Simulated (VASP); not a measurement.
# ZnSnN2 (Amm2) in VASP: further runs, part 2 of 2

VASP 6.6.1. The steps go on from the part before.

### 4 Relaxation of cell and atoms, PBE

This run uses another cell than the first one, of 19.40 Å³/atom, 1.292 times its volume.

File INCAR:

```
ALGO = Fast
EDIFF = 1E-4
EDIFFG = -0.08
ENCUT = 520
GGA = PE
IBRION = 2
ISIF = 3
ISMEAR = 0
KPAR = 2
LASPH = T
LCHARG = F
LREAL = F
LWAVE = F
NELM = 60
NSW = 24
PREC = Normal
SIGMA = 0.15
```

File KPOINTS:

```
k-points
0
Gamma
  4 4 4
```

File POSCAR:

```
ZnSnN2
1.0
    4.6204961000      0.0000000000      0.0000000000
    0.0000000000      4.6204961000      0.0000000000
    0.0000000000      0.0000000000      3.6352446400
Zn Sn N
1 1 2
Direct
    0.0000000000      0.0000000000      0.5000000000
    0.5000000000      0.5000000000      0.0000000000
    0.5000000000      0.0000000000      0.5000000000
    0.0000000000      0.5000000000      0.5000000000
```

On the command line:

```sh
$ cat potpaw_PBE.64/Zn/POTCAR potpaw_PBE.64/Sn_d/POTCAR potpaw_PBE.64/N/POTCAR > POTCAR
$ mpirun -np 2 vasp_std > vasp.out
```

Run time: 50 s. Hardware: 2 MPI ranks of Intel Xeon 6975P-C (Granite Rapids), shared host; peak memory 0.17 GiB.

The run converged. Its results:

```yaml
Free_energy: -18.2082 eV
Relaxed_volume: 12.77 Å³/atom
Relaxed_cell: a = 4.010 Å, b = 4.010 Å, c = 3.176 Å, α = 90.00°, β = 90.00°, γ = 90.00°
Space_group_after_relaxing_to_0.05_Å: P4/mmm (No. 123)
Energy_gained_by_relaxing: 626.6 meV/atom
Ionic_steps: 11
Pressure_after_relaxing: -0.4 GPa
Band_gap_on_the_k_mesh: none (metal or under the smearing width)
```

Stress tensor (GPa, compression positive):
```
-0.38  0.00  0.00
 0.00 -0.38  0.00
 0.00  0.00 -0.55
```

Step by step:
| step | energy change (eV) | largest force (eV/Å) | pressure (GPa) | volume (Å³) |
| --- | --- | --- | --- | --- |
| 1 | 0.0000 | 0.0000 | -19.61 | 77.61 |
| 2 | 15.3435 | 0.0000 | 4.00 | 53.78 |
| 3 | -0.3934 | 0.0000 | 0.70 | 57.04 |
| 4 | -2.2068 | 0.0000 | -11.22 | 57.68 |
| 5 | -2.4336 | 0.0000 | -5.39 | 53.80 |
| 6 | -2.4771 | 0.0000 | -1.48 | 51.91 |
| 7 | -2.4575 | 0.0000 | 6.24 | 48.25 |
| 8 | -2.5027 | 0.0000 | 0.93 | 50.83 |
| 9 | -2.5025 | 0.0000 | 0.57 | 50.96 |
| 10 | -2.5058 | 0.0000 | -1.03 | 51.13 |
| 11 | -2.5064 | 0.0000 | -0.43 | 51.08 |

Final structure:
```cif
data_structure
_symmetry_space_group_name_H-M 'P 1'
_symmetry_Int_Tables_number 1
_cell_length_a 4.0104
_cell_length_b 4.0104
_cell_length_c 3.1759
_cell_angle_alpha 90.000
_cell_angle_beta 90.000
_cell_angle_gamma 90.000
_cell_volume 51.08
loop_
_atom_site_label
_atom_site_type_symbol
_atom_site_fract_x
_atom_site_fract_y
_atom_site_fract_z
_atom_site_occupancy
Zn1 Zn 0.00000 0.00000 0.50000 1
Sn1 Sn 0.50000 0.50000 0.00000 1
N1 N 0.50000 0.00000 0.50000 1
N2 N 0.00000 0.50000 0.50000 1
```

Levels at points of the mesh, in eV from the Fermi level:
```
           k point  band 16  band 17  band 18  band 19  band 20  band 21
(0.00, 0.00, 0.00)    -2.28    -1.29    -1.29    -0.29     0.93     7.01
(0.50, 0.00, 0.00)    -3.08    -0.95    -0.93     1.43     3.25     6.00
(0.50, 0.50, 0.00)    -0.44     0.07     1.29     2.80     2.80     2.88
(0.00, 0.00, 0.50)    -2.09    -0.58    -0.58     1.25     2.23     2.86
(0.50, 0.00, 0.50)    -3.10    -2.18    -1.51     0.87     2.87     3.56
(0.50, 0.50, 0.50)    -3.80    -3.80     0.09     0.42     1.44     7.32
```

Caveat: the k mesh is coarse (spacing up to 0.43 Å⁻¹), so the values aren't converged; the volume moved by over 15 % at a fixed basis, so the end points are rough; the relaxation stopped at a loose force limit of 0.08 eV/Å, so its end isn't a converged minimum.

### 5 Relaxation of cell and atoms, PBE

This run uses another cell than the first one, of 16.61 Å³/atom, 1.106 times its volume.

INCAR is that of step 4.

KPOINTS is that of step 4.

File POSCAR:

```
ZnSnN2
1.0
   -2.5646796300      2.5646796300      2.5248569300
    2.5646796300     -2.5646796300      2.5248569300
    2.5646796300      2.5646796300     -2.5248569300
Zn Sn N
1 1 2
Direct
    0.5000000000      0.5000000000      0.0000000000
    0.0000000000      0.0000000000      0.0000000000
    0.5000000000      0.0000000000      0.5000000000
    0.0000000000      0.5000000000      0.5000000000
```

On the command line:

```sh
$ cat potpaw_PBE.64/Zn/POTCAR potpaw_PBE.64/Sn_d/POTCAR potpaw_PBE.64/N/POTCAR > POTCAR
$ mpirun -np 2 vasp_std > vasp.out
```

Wall time 29 s (2 MPI ranks of Intel Xeon 6975P-C (Granite Rapids), shared host); peak memory 0.16 GiB.

Results (log left out):

```yaml
Free_energy: -18.1842 eV
Relaxed_volume: 14.80 Å³/atom
Relaxed_cell: a = 4.485 Å, b = 4.485 Å, c = 4.485 Å, α = 124.26°, β = 124.26°, γ = 82.78°
Space_group_after_relaxing_to_0.05_Å: I4/mmm (No. 139)
Energy_gained_by_relaxing: 753.6 meV/atom
Ionic_steps: 9
Pressure_after_relaxing: 0.0 GPa
Band_gap_on_the_k_mesh: none (metal or under the smearing width)
```

Stress tensor (GPa, compression positive):
```
-0.02  0.00  0.00
 0.00 -0.02  0.00
 0.00  0.00  0.10
```

Step by step:
```csv
step,energy change (eV),largest force (eV/Å),pressure (GPa),volume (Å³)
1,0.0000,0.0000,-14.61,66.43
2,-2.0873,0.0000,3.15,52.26
3,-2.1316,0.0000,5.51,50.83
4,-2.1012,0.0000,16.45,48.01
5,-2.1422,0.0000,9.08,49.67
6,-2.6486,0.0000,3.52,53.18
7,-2.9174,0.0000,0.57,61.97
8,-3.0086,0.0000,-0.22,58.64
9,-3.0145,0.0000,0.02,59.18
```

Final structure:
```
Zn Sn N
1.0
    -2.09685    2.09685    3.36505
     2.09685   -2.09685    3.36505
     2.09685    2.09685   -3.36505
Zn Sn N
1 1 2
Direct
  0.50000 0.50000 0.00000
  0.00000 0.00000 0.00000
  0.50000 0.00000 0.50000
  0.00000 0.50000 0.50000
```

Levels at points of the mesh, in eV from the Fermi level:
| k point | band 14 | band 15 | band 16 | band 17 | band 18 | band 19 | band 20 | band 21 | band 22 |
| --- | --- | --- | --- | --- | --- | --- | --- | --- | --- |
| (0.00, 0.00, 0.00) | -5.44 | -1.96 | -1.96 | -1.89 | -1.62 | -1.29 | 1.69 | 2.85 | 7.22 |
| (0.50, 0.00, 0.00) | -4.04 | -3.30 | -3.05 | -1.84 | -1.78 | 2.76 | 2.79 | 6.33 | 6.86 |
| (0.50, 0.50, 0.00) | -5.29 | -1.83 | -0.42 | -0.24 | -0.13 | 0.95 | 4.50 | 4.52 | 6.85 |
| (0.50, 0.50, 0.50) | -5.49 | -5.24 | -2.11 | -1.80 | -1.80 | 0.02 | 2.74 | 3.97 | 9.02 |

Caveat: the k mesh is coarse (spacing up to 0.44 Å⁻¹), so the values aren't converged; the relaxation stopped at a loose force limit of 0.08 eV/Å, so its end isn't a converged minimum.

### 6 Relaxation of cell and atoms, PBE

This run uses another cell than the first one, of 17.25 Å³/atom, 1.148 times its volume.

INCAR is that of step 5.

File KPOINTS:

```
k-points
0
Gamma
  5 5 3
```

File POSCAR:

```
ZnSnN2
1.0
    3.3800502300      0.0000000000      0.0000000000
   -1.6900251100      2.9272093600      0.0000000000
    0.0000000000      0.0000000000      6.9725465400
Zn Sn N
1 1 2
Direct
    0.0000000000      0.0000000000      0.4225570000
    0.3333333300      0.6666666700      0.9757300000
    0.6666666700      0.3333333300      0.1615930100
    0.0000000000      0.0000000000      0.8061209900
```

Potentials or basis: VASP PAW PBE potentials, release 64 (Zn, Sn_d, N).

On the command line:

```sh
$ cat potpaw_PBE.64/Zn/POTCAR potpaw_PBE.64/Sn_d/POTCAR potpaw_PBE.64/N/POTCAR > POTCAR
$ mpirun -np 2 vasp_std > vasp.out
```

It took 28 s on 2 MPI ranks of Intel Xeon 6975P-C (Granite Rapids), shared host; peak memory 0.16 GiB.

The run converged. Its results:

| Quantity | Value |
| --- | --- |
| Free energy | -20.8460 eV |
| Relaxed volume | 12.61 Å³/atom |
| Relaxed cell | a = 3.267 Å, b = 3.267 Å, c = 5.455 Å, α = 90.00°, β = 90.00°, γ = 120.00° |
| Space group after relaxing (to 0.05 Å) | P3m1 (No. 156) |
| Energy gained by relaxing | 678.1 meV/atom |
| Ionic steps | 14 |
| Pressure after relaxing | -0.5 GPa |
| Largest force after relaxing | 0.049 eV/Å |
| Band gap on the k mesh | 0.46 eV, indirect (least direct gap 0.62 eV) |

Forces in eV/Å, atoms in the order of the input:
```
Zn   0.000  0.000 -0.029
Sn   0.000  0.000  0.004
N    0.000  0.000  0.049
N    0.000  0.000 -0.024
```

Stress tensor (GPa, compression positive):
```
-0.32  0.00  0.00
 0.00 -0.32  0.00
 0.00  0.00 -0.86
```

The path:
```csv
step,energy change (eV),largest force (eV/Å),pressure (GPa),volume (Å³)
1,0.0000,0.9096,-16.07,68.99
2,-1.5567,3.5014,5.21,52.89
3,-1.5599,3.5808,6.59,52.49
4,-2.3413,2.2777,13.18,47.89
5,-2.3402,2.2547,14.17,47.81
6,-2.6166,0.5605,-6.03,52.95
7,-2.6391,0.6700,-2.72,51.69
8,-2.7027,0.2788,-1.94,51.09
9,-2.7087,0.2255,-0.63,50.76
10,-2.7092,0.2113,-1.73,50.85
11,-2.7092,0.1918,-0.78,50.83
12,-2.7122,0.0899,-0.10,50.46
13,-2.7122,0.0778,1.08,50.33
14,-2.7122,0.0493,-0.50,50.42
```

Final structure:
```cif
data_structure
_symmetry_space_group_name_H-M 'P 1'
_symmetry_Int_Tables_number 1
_cell_length_a 3.2669
_cell_length_b 3.2669
_cell_length_c 5.4552
_cell_angle_alpha 90.000
_cell_angle_beta 90.000
_cell_angle_gamma 120.000
_cell_volume 50.42
loop_
_atom_site_label
_atom_site_type_symbol
_atom_site_fract_x
_atom_site_fract_y
_atom_site_fract_z
_atom_site_occupancy
Zn1 Zn 0.00000 0.00000 0.41644 1
Sn1 Sn 0.33333 0.66667 0.95930 1
N1 N 0.66667 0.33333 0.21608 1
N2 N 0.00000 0.00000 0.77419 1
```

Levels at points of the mesh, in eV from the valence-band top:
| k point | band 15 | band 16 | band 17 | band 18 | band 19 | band 20 | band 21 | band 22 |
| --- | --- | --- | --- | --- | --- | --- | --- | --- |
| (0.00, 0.00, 0.00) | -0.70 | -0.41 | -0.17 | -0.17 | 0.46 | 3.94 | 7.15 | 8.86 |

Caveat: the k mesh is coarse (spacing up to 0.43 Å⁻¹), so the values aren't converged; the volume moved by over 15 % at a fixed basis, so the end points are rough; spin-orbit coupling is left out, which moves the levels of the heavy elements; an odd mesh through Γ misses points on the zone boundary, where band edges often lie; the relaxation stopped at a loose force limit of 0.08 eV/Å, so its end isn't a converged minimum.

### 7 The runs side by side

| k mesh | gap on the mesh (eV) | pressure (GPa) | relaxed volume (Å³/atom) | largest force (eV/Å) |
| --- | --- | --- | --- | --- |
| 5 × 5 × 5 | none | -0.2 | 22.83 | 0.01 |
| 4 × 4 × 4 | none | 0.0 | 14.80 | - |
| 5 × 5 × 3 | 0.46 | -0.5 | 12.61 | 0.05 |

Alike in all rows: task relaxation of cell and atoms; level PBE; potentials or basis VASP PAW PBE potentials, release 64 (Zn, Sn_d, N); no spin polarisation; cell relaxed; cutoff (eV) 520; smearing gaussian 0.15 eV; the mesh is coarse, so values aren't converged.

Caveats: all runs use coarse meshes; the relaxation stopped at a loose force limit of 0.08 eV/Å, so its end isn't a converged minimum; the volume moved by over 15 % at a fixed basis, so the end points are rough (some runs); spin-orbit coupling is left out, which moves the levels of the heavy elements (some runs); an odd mesh through Γ misses points on the zone boundary, where band edges often lie (some runs).

Total energies depend on the potentials used, so only differences within one code and one set of settings carry meaning.
